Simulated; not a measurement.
Input

```yaml
crystal:
  lattice:
    - [2.9277513048, 0.0, 0.0]
    - [0.0, 2.9277513048, 0.0]
    - [0.0, 0.0, 2.9277513048]
  atoms:
    - { symbol: Mg, position: [0.0, 0.0, 0.0] }
hamiltonian:
  xc: blyp
  pseudopotentials:
    kind: paw
    paw:
      Mg: "pseudopotentials/Mg.paw"
basis:
  ecutwfc: 420
  fft_grid_basis: typed
kpoints:
  mp_grid: { grid: [11, 11, 11], shift: [0, 0, 0] }
magnetization:
  spin_polarized: false
scf:
  occupations: { method: fermi_dirac, width: 0.1 }
relax:
  max_steps: 60
  f_tol: 0.01
  cell: {}
```

and its output:

```
Engine: dft, x86_64-unknown-linux-gnu
Pseudopotentials: kind: paw
Pseudopotential: Mg, paw, valence charge 10, recommended cutoff 420 eV (normal) 
Functional definition: BLYP
  parameter beta = 0.0042
  parameter a = 0.04918
  parameter b = 0.132
  parameter c = 0.2533
  parameter d = 0.349
  exchange = b88_x(beta = beta)
  correlation = lyp_c(a = a, b = b, c = c, d = d)
Crystal: 1 atoms, lattice volume = 25.096 Å³
Basis set: ecut = 420 eV, 461 PW (Γ), exchange–correlation on 40×40×40 points (8 copies of the dense FFT grid, shifted against one another)
Bands: 9, of which v1, the nominal top of the filled ones, is band 5 counted from 1 (4 counted from 0)
Symmetry: 48 space group operations
Space group: Pm-3m (ITA 221), of the structure as read, at distance tolerance 2.9e-5 Å
k-points: 56 of 1331
Non-local potential: Mg, projectors of the file, l = 0: 3, l = 1: 2, l = 2: 1
PAW form: soft (Blöchl's): semilocal exchange-correlation on the pseudo side does not see the compensation charge
PAW frozen core: Mg, regenerated for the run's functional, and the local potential with it (the file was generated under x = pbe(κ = 0.804, μ = 0.2195149727645171), c = pbe(β = 0.06672455060314922))
PAW one-centre angular grid: Mg, 110 points (default); XC on 64 Gauss nodes
Initial density: superposition of atomic densities (neutral atoms: chi_scale 0, normalization atom), corrected by the library's trained network
Initial wavefunctions: pseudopotential atomic-orbital guess
Functional: x = b88, c = lyp
SCF iter   1: F=—  HF=-1926.455101 eV  |F-HF|=—  |Δ(HF+E_count)|=         —  Δρ=4.26e-3  dr2=7.52e-3  ethr=1.77e-3  ⟨swp⟩=5.9  Hψ=3691  notcnv=0
SCF iter   2: F=—  HF=-1926.455329 eV  |F-HF|=—  |Δ(HF+E_count)|=   2.28e-4  Δρ=3.09e-3  dr2=4.11e-3  ethr=7.52e-5  ⟨swp⟩=1.0  Hψ=953  notcnv=0
SCF iter   3: F=—  HF=-1926.455601 eV  |F-HF|=—  |Δ(HF+E_count)|=   2.72e-4  Δρ=9.87e-4  dr2=4.59e-4  ethr=4.11e-5  ⟨swp⟩=1.0  Hψ=503  notcnv=0
SCF iter   4: F=—  HF=-1926.455722 eV  |F-HF|=—  |Δ(HF+E_count)|=   1.20e-4  Δρ=5.45e-4  dr2=3.62e-5  ethr=4.59e-6  ⟨swp⟩=2.2  Hψ=744  notcnv=0
SCF iter   5: F=—  HF=-1926.455701 eV  |F-HF|=—  |Δ(HF+E_count)|=   2.07e-5  Δρ=7.03e-5  dr2=8.05e-7  ethr=3.62e-7  ⟨swp⟩=2.0  Hψ=782  notcnv=0
...
SCF 4 converged in 3 iterations: F = -1926.503014 eV  dr2 = 2.64e-9
relax step   4: F+E_penalty+E_count = -1926.50301373 eV  Δ(F+E_penalty+E_count) = -3.381e-4 eV  max|allowed force component| = 0.000e0 eV/Å  Δτ_max = 0.0000 Å  P = +0.009 GPa  Ω = 29.538 Å³  energy of the carried Pulay correction = -9.198e-5 eV  (3 SCF iters, dr2 threshold 1.00e-7 eV, accepted)
Basis set: ecut = 420 eV, 587 PW (Γ), exchange–correlation on 48×48×48 points (8 copies of the dense FFT grid, shifted against one another)
Initial wavefunctions: pseudopotential atomic-orbital guess (no wavefunctions were taken with the density)
iter 1 solved again at ethr=1.34e-7 eV; its pass at ethr=3.10e-3 eV (dr2=1.34e-5 eV) is discarded
SCF iter   1: F=—  HF=-1926.503248 eV  |F-HF|=—  |Δ(HF+E_count)|=         —  Δρ=1.05e-4  dr2=1.71e-7  ethr=1.34e-7  ⟨swp⟩=3.5  Hψ=5132  notcnv=0
SCF iter   2: F=—  HF=-1926.503324 eV  |F-HF|=—  |Δ(HF+E_count)|=   7.60e-5  Δρ=5.04e-5  dr2=3.54e-8  ethr=1.71e-9  ⟨swp⟩=2.0  Hψ=784  notcnv=0
SCF iter   3: F=—  HF=-1926.503350 eV  |F-HF|=—  |Δ(HF+E_count)|=   2.61e-5  Δρ=9.63e-6  dr2=1.50e-9  ethr=3.54e-10  ⟨swp⟩=2.9  Hψ=797  notcnv=0
SCF iter   4: F=-1926.503351 eV  HF=-1926.503351 eV  |F-HF|=4.24e-10  |Δ(HF+E_count)|=   9.88e-7  Δρ=3.07e-7  dr2=7.31e-12  ethr=1.00e-12  ⟨swp⟩=5.0  Hψ=2344  notcnv=0
SCF 5 converged in 4 iterations: F = -1926.503351 eV  dr2 = 7.31e-12
relax step   5: F+E_penalty+E_count = -1926.50335098 eV  Δ(F+E_penalty+E_count) = -3.373e-4 eV  max|allowed force component| = 0.000e0 eV/Å  Δτ_max = 0.0000 Å  P = +0.036 GPa  Ω = 29.538 Å³  stress off target by 3.55e-2 GPa  SCF on the basis re-selected at this cell (its energy is not comparable with the rows above)  (4 SCF iters)
basis re-selected at this cell: Δ(F+E_penalty+E_count) = -3.373e-4 eV, ΔP = +0.026 GPa vs the last step (what re-selecting the basis moved, of the pressure what is left beyond the Pulay correction that the steps carried, after the strain that the cell walked since its last selection, with what the two solves' SCF thresholds leave and, on support functions, any second-order correction that the steps lacked; it is no measure of the basis error at this ecutwfc). The dense FFT grid was sized anew with the basis: this SCF ran on 24×24×24 points, the steps before it on 20×20×20, so part of this shift can come from that change (see relax.cell in the input reference). This SCF's stress stands 3.55e-2 GPa from its target on what of the cell is left free (relax.cell.stress_tol is 5.00e-2 GPa) and its largest allowed force component is 0.00e0 eV/Å (relax.f_tol is 1.00e-2 eV/Å): within both
SCF converged after 4 iterations
Free energy (F): -1926.503351 eV
Harris-Foulkes:  -1926.503351 eV  (|F-HF|=4.24e-10)
Internal energy: -1926.489547 eV  (E = F + TS)
E sigma→0 (E₀):  -1926.496449 eV
Entropy (-TS):   -0.013804 eV (-13.804 meV/atom)
Fermi energy:    4.160486 eV
--- Per-component energies (eV) ---
  E_band       = -376.064606
  E_kinetic    = 74.121018
  E_local      = -1738.823668  (includes V_loc(G=0)·N_el)
  E_nonlocal   = 92.771631
  E_hartree    = 630.245752
  E_xc         = -26.968490
  E_vxc        = -34.842444  (∫ρ·V_xc dr)
  E_paw        = -296.995209  (= ΣΔE_a)
  E_vpaw       = -29.782620  (= ΣTr[D̂ρ^β])
  E_aug_tail   = 0.000000  (compensation charges beyond the density's cutoff)
  E_ewald      = -660.842822
  E_core_change = 0.002240  (= ΣΔE_core)
  E_smearing   = -0.013804  (= −TS)
  E_closure    = -0.000000  (closes the sum)
  Σ components = -1926.503351   (vs F -1926.503351, Δ=0.00e0)
--- Forces (eV/Å), atoms counted from 1 ---
  atom   1  Mg     0.00000000     0.00000000     0.00000000
  max |Σ_I F_I| component: 1.64e-32 eV/Å
--- Stress (GPa, compression-positive) ---
        0.035539       0.000000       0.000000
        0.000000       0.035539      -0.000000
        0.000000      -0.000000       0.035539
  P = ⅓ Tr σ = 0.0355 GPa (0.355 kbar)
--- Relaxed structure (4 steps of the walk, 4 accepted, 1 SCFs on fresh bases) ---
  F+E_penalty+E_count = -1926.50335098 eV   max|allowed force component| = 0.000e0 eV/Å   (the final SCF, on the basis selected at the relaxed cell)
  cell:  # Å, volume = 29.5383 Å³
    - [3.0912099285761867, -1.6691392851356043e-33, 1.6049416203226967e-33]
    - [-2.182720603638867e-33, 3.0912099285761867, 0.0]
    - [1.6049416203226967e-33, 0.0, 3.0912099285761867]
  atoms:
    - { symbol: Mg, position: [0.0, 0.0, 0.0] }
```

Launched by

```sh
dft run input.yaml --threads 2 --pin off --max-ram 5120MiB --backend cpu --events-out ev --progress --plain --runs-dir out
```

On 2 threads of Intel(R) Xeon(R) Platinum 8375C CPU @ 2.90GHz (Ice Lake) (shared host) this took about 2.9 s of wall time and 4 s of CPU time.
